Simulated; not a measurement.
HfTi₃O₈ on the sites of polar orthorhombic HfO2 (relaxed group P2) at its r2SCAN geometry, run in a PAW code at 4 levels of theory. Non-magnetic throughout. Whether this structure exists isn't addressed.

The PBE+SOC input:
```yaml
crystal:
  lattice:
    - [4.6439088251, -0.0367647907, -1.18487e-05]
    - [-0.0373195171, 4.9735182837, -1.70382e-05]
    - [-1.79191e-05, -2.04921e-05, 5.5700091863]
  atoms:
    - { symbol: Hf, position: [0.2499988083, 0.204337188, 0.0710813776] }
    - { symbol: Ti, position: [0.2500001153, 0.7043286218, 0.4356826952] }
    - { symbol: Ti, position: [0.7499987395, 0.2043282137, 0.5765152896] }
    - { symbol: Ti, position: [0.7500018972, 0.7043359983, 0.9247757251] }
    - { symbol: O, position: [0.0207118069, 0.3753026106, 0.3722170458] }
    - { symbol: O, position: [0.0152847121, 0.8574982059, 0.1363929553] }
    - { symbol: O, position: [0.5128385736, 0.5275637837, 0.6312604237] }
    - { symbol: O, position: [0.5386964408, 1.0248683398, 0.8561042142] }
    - { symbol: O, position: [0.4792829309, 1.0333578044, 0.3722140455] }
    - { symbol: O, position: [0.4847212342, 0.5511742686, 0.1363934505] }
    - { symbol: O, position: [0.9613008546, 0.3838011904, 0.8561031119] }
    - { symbol: O, position: [0.9871638867, 0.8811037751, 0.6312596656] }
kpoints:
  mp_grid: { grid: [6, 6, 6] }
  band_path:
    path:
      - [0.0, 0.0, 0.0]
      - [0.0, 3.2007e-06, -0.5]
      - [0.0, 0.5000032007, -0.5]
      - [0.0, 0.5, 0.0]
      - [-0.5, 0.5, 3.4418e-06]
      - [-0.5, 0.5000032007, -0.4999965582]
      - [-0.5, 3.2007e-06, -0.4999965582]
      - [-0.5, 0.0, 3.4418e-06]
      - [0.010417, -0.083333, 0.0]
    npoints: 1
hamiltonian:
  xc: pbe
scf:
  occupations: { method: fixed }
  n_extra_bands: 14
magnetization:
  noncollinear: true
  spin_orbit: true
output:
  forces: true
  stress: true
  eigenvalues: true
  write_density: true
  write_potential: true
  elf: true
  volumetric_format: npy
```

Main results, then, where recorded, the levels near the gap in eV from the Fermi energy (columns number the bands from 0), one row a point of the path (Γ, Z, D, B, A, E, C₂, Y₂, (0.010, -0.083, 0)):
```
Crystal: 12 atoms, lattice volume = 128.640 Å³
Symmetry: 1 space group operations + 1 with time reversal
Magnetic group: BNS 1.2 (UNI 2)
```
```
Basis set: ecut = 420 eV, 2523 PW (Γ)
k-points: 112 of 216 (time reversal used)
SCF 1 converged in 13 iterations: F = -27796.318659 eV  dr2 = 8.02e-8
Free energy (F): -27796.318659 eV
Fermi energy:    10.072457 eV
--- Forces (eV/Å), atoms counted from 1 ---
  atom   1  Hf      0.00013    -0.00018    -0.03664
  atom   2  Ti      0.00005      0.00024      0.03327
  atom   3  Ti    -0.00006      0.00003    -0.03326
  atom   4  Ti    -0.00010    -0.00004    -0.00125
  atom   5  O     -0.02789      0.00511    -0.01503
  atom   6  O     -0.02726    -0.02736      0.04768
  atom   7  O     -0.02068    -0.00739      0.00688
  atom   8  O     -0.03223      0.00023    -0.02097
  atom   9  O       0.02821    -0.00477    -0.01471
  atom  10  O       0.02694      0.02703      0.04781
  atom  11  O       0.03238    -0.00025    -0.02086
  atom  12  O       0.02051      0.00733      0.00700
--- Stress (GPa, compression-positive) ---
        5.175195       0.022139       0.000936
        0.022139       5.226093       0.000753
        0.000936       0.000753       5.179353
  P = ⅓ Tr σ = 5.1935 GPa (51.935 kbar)
```

The PBE+SOC gap is indirect, 2.770 eV (Γ to k = (0.010, -0.083, 0)), below the direct gap of 2.775 eV at Γ. Least and direct gap differ so little that the kind isn't settled.

r2SCAN. Against the first input these blocks differ (the band path and keys that only write files left aside):
```yaml
hamiltonian:
  xc: r2scan
scf:
  occupations: { method: fixed }
  n_extra_bands: 7
```
(magnetization left out)

```
Basis set: ecut = 500 eV, 3271 PW (Γ)
k-points: 112 of 216 (time reversal used)
SCF 1 converged in 9 iterations: F = -27815.161332 eV  dr2 = 9.67e-8
Free energy (F): -27815.161332 eV
Fermi energy:    9.701457 eV
--- Forces (eV/Å), atoms counted from 1 ---
  atom   1  Hf      0.00013    -0.00020    -0.00056
  atom   2  Ti      0.00006      0.00024    -0.00078
  atom   3  Ti    -0.00005      0.00001    -0.00081
  atom   4  Ti    -0.00010    -0.00006    -0.00045
  atom   5  O       0.00009      0.00173      0.00064
  atom   6  O       0.00007    -0.00055      0.00125
  atom   7  O     -0.00034    -0.00076    -0.00038
  atom   8  O     -0.00168      0.00046    -0.00046
  atom   9  O       0.00026    -0.00138      0.00097
  atom  10  O     -0.00042      0.00020      0.00139
  atom  11  O       0.00185    -0.00048    -0.00034
  atom  12  O       0.00015      0.00071    -0.00024
--- Stress (GPa, compression-positive) ---
        0.020384      -0.005093       0.000986
       -0.005094       0.010416       0.000814
        0.000986       0.000814       0.019907
  P = ⅓ Tr σ = 0.0169 GPa (0.169 kbar)
```
```tsv
band_52	band_53	band_54	band_55	band_56	band_57
-0.417	-0.025	0.000	3.157	3.298	3.366
-0.910	-0.173	-0.102	3.215	3.591	3.633
-0.487	-0.416	-0.282	3.308	3.378	3.712
-0.372	-0.253	-0.229	3.201	3.235	3.866
-0.484	-0.375	-0.362	3.499	3.533	3.677
-0.787	-0.682	-0.680	3.533	3.581	3.605
-0.533	-0.360	-0.333	3.445	3.470	3.614
-0.388	-0.241	-0.236	3.542	3.648	3.866
-0.371	-0.043	-0.021	3.154	3.325	3.381
```

r2SCAN gives an indirect gap of 3.15 eV, from Γ to k = (0.010, -0.083, 0); the least direct gap is 3.16 eV at Γ. Least and direct gap differ so little that the kind isn't settled. The mean stress is close to zero (0.02 GPa).

HSE06. Against the first input these blocks differ (the band path and keys that only write files left aside):
```yaml
kpoints:
  mp_grid: { grid: [4, 4, 4] }
hamiltonian:
  xc: hse06
scf:
  occupations: { method: fixed }
  n_extra_bands: 7
```
(magnetization left out)

```
Basis set: ecut = 420 eV, 2523 PW (Γ)
k-points: 36 of 64 (time reversal used)
SCF 1 stopped early in 5 iterations: F = -27777.493679 eV  dr2 = 3.73e-5
Exchange kernel: α = 0.2500, screened, ω = 0.2079 Å⁻¹, Wigner–Seitz truncation, v(0) = 1045.0860 eV·Å³, q-mesh 4×4×4
SCF 2 stopped early in 7 iterations: F = -27775.411191 eV  dr2 = 4.27e-5
hybrid outer 1: dexx = +1.225e-1 eV, tail = 1.47e-3 eV
SCF 3 converged in 10 iterations: F = -27775.408866 eV  dr2 = 5.43e-10
hybrid outer 2: dexx = +2.585e-5 eV, tail = 2.87e-7 eV, Δε = 1.17e-2 eV, ΔF = 3.14e-2 eV/Å
SCF 4 converged in 3 iterations: F = -27775.408867 eV  dr2 = 4.46e-9
hybrid outer 3: dexx = +3.882e-8 eV, tail = 1.05e-8 eV, Δε = 2.25e-4 eV, ΔF = 3.48e-4 eV/Å
Free energy (F): -27775.408867 eV
Fermi energy:    9.042407 eV
--- Forces (eV/Å), atoms counted from 1 ---
  atom   1  Hf      0.00014    -0.00021      0.06369
  atom   2  Ti      0.00008      0.00027      0.02057
  atom   3  Ti    -0.00006      0.00003      0.02077
  atom   4  Ti    -0.00011    -0.00004      0.04569
  atom   5  O     -0.01743      0.04403      0.13318
  atom   6  O     -0.05949    -0.10596    -0.06032
  atom   7  O       0.00774      0.01187    -0.05975
  atom   8  O       0.19966    -0.10538    -0.08884
  atom   9  O       0.01780    -0.04365      0.13353
  atom  10  O       0.05912      0.10559    -0.06016
  atom  11  O     -0.19948      0.10535    -0.08871
  atom  12  O     -0.00796    -0.01191    -0.05961
--- Stress (GPa, compression-positive) ---
       -1.928652      -0.083556       0.000975
       -0.083556      -2.056012       0.000836
        0.000975       0.000837      -1.853319
  P = ⅓ Tr σ = -1.9460 GPa (-19.460 kbar)
```
```tsv
band_52	band_53	band_54	band_55	band_56	band_57
-0.443	-0.005	0.000	4.379	4.514	4.613
-0.971	-0.169	-0.103	4.441	4.861	4.864
-0.529	-0.440	-0.298	4.542	4.626	4.937
-0.364	-0.280	-0.265	4.418	4.450	5.125
-0.519	-0.399	-0.379	4.762	4.777	4.917
-0.822	-0.717	-0.715	4.789	4.819	4.862
-0.533	-0.375	-0.361	4.713	4.729	4.894
-0.411	-0.244	-0.231	4.820	4.925	5.137
-0.401	-0.035	-0.010	4.375	4.543	4.632
```

HSE06 gives an indirect gap of 4.375 eV, from Γ to k = (0.010, -0.083, 0); the least direct gap is 4.379 eV at Γ. Least and direct gap differ so little that the kind isn't settled. The mean pressure at these positions is -1.9 GPa, compression counted positive. (The program warns that its thresholds are loose for a hybrid's stress.)

**Question.** In the first input these blocks are replaced (the band path and keys that only write files left aside):
```yaml
kpoints:
  mp_grid: { grid: [4, 4, 4] }
hamiltonian:
  xc: pbe0
scf:
  occupations: { method: fixed }
  n_extra_bands: 7
```
(magnetization left out)
What comes out?

**Answer.**
```
Basis set: ecut = 420 eV, 2523 PW (Γ)
k-points: 36 of 64 (time reversal used)
SCF 1 stopped early in 5 iterations: F = -27777.489942 eV  dr2 = 3.71e-5
Exchange kernel: α = 0.2500, full range, Wigner–Seitz truncation, v(0) = 13935.4824 eV·Å³, q-mesh 4×4×4
SCF 2 stopped early in 7 iterations: F = -27774.534102 eV  dr2 = 4.05e-5
hybrid outer 1: dexx = +1.553e-1 eV, tail = 1.60e-3 eV
SCF 3 converged in 10 iterations: F = -27774.532555 eV  dr2 = 4.31e-9
hybrid outer 2: dexx = +5.058e-5 eV, tail = 5.22e-7 eV, Δε = 1.47e-2 eV, ΔF = 2.91e-2 eV/Å
SCF 4 converged in 3 iterations: F = -27774.532559 eV  dr2 = 2.51e-9
hybrid outer 3: dexx = +6.948e-8 eV, tail = 7.40e-9 eV, Δε = 2.52e-4 eV, ΔF = 3.40e-4 eV/Å
Free energy (F): -27774.532559 eV
Fermi energy:    8.657182 eV
--- Forces (eV/Å), atoms counted from 1 ---
  atom   1  Hf      0.00014    -0.00021      0.05621
  atom   2  Ti      0.00007      0.00027      0.03495
  atom   3  Ti    -0.00006      0.00003      0.00757
  atom   4  Ti    -0.00011    -0.00004      0.06006
  atom   5  O     -0.02526      0.04446      0.14129
  atom   6  O     -0.06888    -0.11675    -0.06301
  atom   7  O       0.00216      0.01497    -0.06389
  atom   8  O       0.20594    -0.11029    -0.09416
  atom   9  O       0.02563    -0.04408      0.14164
  atom  10  O       0.06851      0.11638    -0.06285
  atom  11  O     -0.20576      0.11026    -0.09404
  atom  12  O     -0.00239    -0.01500    -0.06374
--- Stress (GPa, compression-positive) ---
       -2.054125      -0.085454       0.000971
       -0.085454      -2.124189       0.000837
        0.000971       0.000837      -1.932917
  P = ⅓ Tr σ = -2.0371 GPa (-20.371 kbar)
```
```tsv
band_52	band_53	band_54	band_55	band_56	band_57
-0.449	-0.011	0.000	5.131	5.267	5.369
-0.981	-0.173	-0.109	5.196	5.619	5.627
-0.541	-0.450	-0.306	5.300	5.385	5.698
-0.370	-0.293	-0.279	5.174	5.206	5.887
-0.526	-0.408	-0.385	5.520	5.533	5.675
-0.832	-0.727	-0.722	5.548	5.576	5.622
-0.536	-0.381	-0.367	5.470	5.486	5.654
-0.422	-0.251	-0.236	5.580	5.686	5.899
-0.410	-0.042	-0.011	5.127	5.296	5.389
```
PBE0 gives an indirect gap of 5.127 eV, from Γ to k = (0.010, -0.083, 0); the least direct gap is 5.131 eV at Γ. Least and direct gap differ so little that the kind isn't settled. The mean pressure at these positions is -2.0 GPa, compression counted positive. The stress of a hybrid is loosely converged here.

Small level splittings and stresses of the hybrids carry the error of their coarser meshes.

Totals of different functionals, or with and without spin-orbit coupling, can't be compared.

Only the levels marked +SOC include spin-orbit coupling.

The meshes of the hybrids are coarse, so their gaps aren't converged to the digits shown.

Timing: 7 timed runs behind this (inputs of 12 atoms) needed 18 s to 3.2 min of wall time each (median 41 s), on one NVIDIA H100 GPU, with 2 threads of AMD EPYC 7R13 (Zen 3). Of these: PBE band structure, 18 s; r2SCAN single point, 31 s; r2SCAN relaxation, 37 s; PBE0 single point, 2.1 min; HSE06 single point, 2.3 min; PBE relaxation, 3.2 min. Each time covers all that its run computed. The hosts were shared, and the program was a development build.
